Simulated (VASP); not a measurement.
# ZnSe: convergence, vacuum levels of a slab or layer

ZnSe, sheet, 4 atoms in the cell. PBEsol; PAW potentials Se, Zn (PBE set). VASP 6.6.1.

Wanted: face levels within 0.03 eV; gap on the mesh within 0.02 eV; energy within 2 meV/atom.

Dipole correction: yes; Starting cell: layer relaxed first with the same functional.

Face levels: vacuum level at each face, counted from the middle of the gap.

POSCAR of the starting run:
```
ZnSe
1.0
    4.0123010787      0.0000000000      0.0000000000
    0.0000000000      4.0123010787      0.0000000000
    0.0000000000      0.0000000000     17.9868247203
Se Zn
2 2
Direct
    0.0000000000      0.0000000000      0.5830281266
    0.5000000000      0.5000000000      0.4169718734
    0.5000000000      0.0000000000      0.5000000000
    0.0000000000      0.5000000000      0.5000000000
```

The series start from vacuum (Å): 15; correction: LDIPOL, IDIPOL 3, DIPOL, AMIN 0.01; k spacing (1/Å): 0.25; Cutoff ENCUT (eV): 360; PREC: Accurate; ALGO: Normal. Each series keeps the choices made before it, and each single choice may use up half of a tolerance.

## Vacuum (Å)

| Vacuum (Å) | Face levels, largest deviation (eV) | Gap on the mesh (eV) | Energy less reference (meV/atom) | SCF iterations | Time (s) |
|---|---|---|---|---|---|
| 9 | 0.001 | 2.250 | 0.3 | 18 | 14 |
| 12 | 0.000 | 2.250 | 0.1 | 23 | 22 |
| 15 | 0.000 | 2.250 | 0.1 | 24 | 27 |
| 25 (reference) | 0.000 | 2.250 | 0.0 | 29 | 52 |

Chosen: 9, the loosest value from which every tighter one stays within half of the tolerance.

## k spacing (1/Å)

| k spacing (1/Å) | Face levels, largest deviation (eV) | Gap on the mesh (eV) | Energy less reference (meV/atom) | SCF iterations | Time (s) |
|---|---|---|---|---|---|
| 0.55 | 0.048 | 2.206 | 60.2 | 18 | 5.6 |
| 0.35 | 0.006 | 2.246 | 4.2 | 18 | 11 |
| 0.25 | 0.001 | 2.250 | 0.4 | 18 | 14 |
| 0.13 (reference) | 0.000 | 2.251 | 0.0 | 18 | 23 |

Chosen: 0.25.

## Cutoff ENCUT (eV)

| Cutoff ENCUT (eV) | Face levels, largest deviation (eV) | Gap on the mesh (eV) | Energy less reference (meV/atom) | SCF iterations | Time (s) |
|---|---|---|---|---|---|
| 280 | 0.001 | 2.248 | 3.8 | 18 | 8.8 |
| 320 | 0.001 | 2.248 | 1.4 | 18 | 9.0 |
| 360 | 0.001 | 2.250 | 1.5 | 18 | 14 |
| 500 (reference) | 0.000 | 2.254 | 0.0 | 18 | 20 |

Chosen: 500; the next looser run is off by more than half of the tolerance, so convergence isn't shown beyond this value.

## PREC

| PREC | Face levels, largest deviation (eV) | Gap on the mesh (eV) | Energy less reference (meV/atom) | SCF iterations | Time (s) |
|---|---|---|---|---|---|
| Accurate | 0.000 | 2.254 | 0.0 | 18 | 20 |
| Normal | 0.001 | 2.254 | -0.1 | 18 | 11 |

Chosen: Normal, the fastest of those that stay within half of the tolerance.

## ALGO

| ALGO | Face levels, largest deviation (eV) | Gap on the mesh (eV) | Energy less reference (meV/atom) | SCF iterations | Time (s) |
|---|---|---|---|---|---|
| Normal | 0.000 | 2.254 | 0.0 | 18 | 11 |
| Fast | 0.000 | 2.254 | 0.0 | 19 | 11 |
| All | 0.000 | 2.254 | 0.0 | 18 | 13 |

Chosen: Normal; no other choice that stays within half of the tolerance saves 30 % of the time.

## All choices together

| Input | Face levels, largest deviation (eV) | Gap on the mesh (eV) | Energy less reference (meV/atom) | Time (s) |
|---|---|---|---|---|
| program defaults, no dipole correction of the potential, 7 A of vacuum, k spacing 0.5 1/A (naive) | 0.007 | 2.231 | 20.3 | 1.7 |
| chosen settings | 0.001 | 2.254 | 0.6 | 11 |
| reference settings throughout | 0.000 | 2.255 | 0.0 | 136 |

The chosen settings stay within the tolerance of the reference run, but the reference itself isn't shown to be converged in: Cutoff ENCUT (eV).

Values of the reference run: Face levels: 4.797, 4.797 eV.

## The input

INCAR:
```
SYSTEM = ZnSe
PREC     = Normal         ! precision mode
ENCUT    = 500            ! plane-wave cutoff, eV
EDIFF    = 1E-7           ! SCF threshold, eV
ISMEAR   = 0              ! smearing method
SIGMA    = 0.05           ! smearing width, eV
LREAL    = .FALSE.        ! projectors in reciprocal space
LASPH    = .TRUE.         ! aspherical terms in the spheres
ALGO     = Normal         ! electronic algorithm
NELM     = 120            ! most SCF steps
LWAVE    = .FALSE.        ! write WAVECAR
LCHARG   = .FALSE.        ! write CHGCAR
GGA      = PS             ! functional
KPAR     = 4            
LVHAR    = .TRUE.       
LVACPOTAV= .TRUE.       
LDIPOL   = .TRUE.       
IDIPOL   = 3            
DIPOL    = 0.5 0.5 0.5  
AMIN     = 0.01          
```

KPOINTS:
```
Automatic mesh
0
Gamma
  7 7 1
  0 0 0
```

POSCAR:
```
ZnSe
1.0
    4.0123010787      0.0000000000      0.0000000000
    0.0000000000      4.0123010787      0.0000000000
    0.0000000000      0.0000000000     11.9868247203
Se Zn
2 2
Direct
    0.0000000000      0.0000000000      0.6245878200
    0.5000000000      0.5000000000      0.3754121800
    0.5000000000      0.0000000000      0.5000000000
    0.0000000000      0.5000000000      0.5000000000
```

Commands:
```
cat potpaw_PBE.64/Se/POTCAR potpaw_PBE.64/Zn/POTCAR > POTCAR
mpirun -np 4 vasp_std > vasp.out
```

Limits: Band edges are those on the mesh, and even and odd meshes hold different points.

The chosen input took VASP 6.6.1 11 s on 4 cores (Intel Xeon Platinum 8259CL @ 2.50GHz (Skylake/Cascade Lake)), a shared host.

## An input that fails: vacuum of 2 to 3 Å, thinner than a layer of the crystal

What the run shows: the program warns: no field-free region found.

Vacuum (Å): 15 becomes 2.5.

Changes against the starting input:
```
(POSCAR)
-    0.0000000000      0.0000000000     17.9868247203
+    0.0000000000      0.0000000000      5.4868247203
-    0.0000000000      0.0000000000      0.5830281266
-    0.5000000000      0.5000000000      0.4169718734
+    0.0000000000      0.0000000000      0.7721815324
+    0.5000000000      0.5000000000      0.2278184676
```
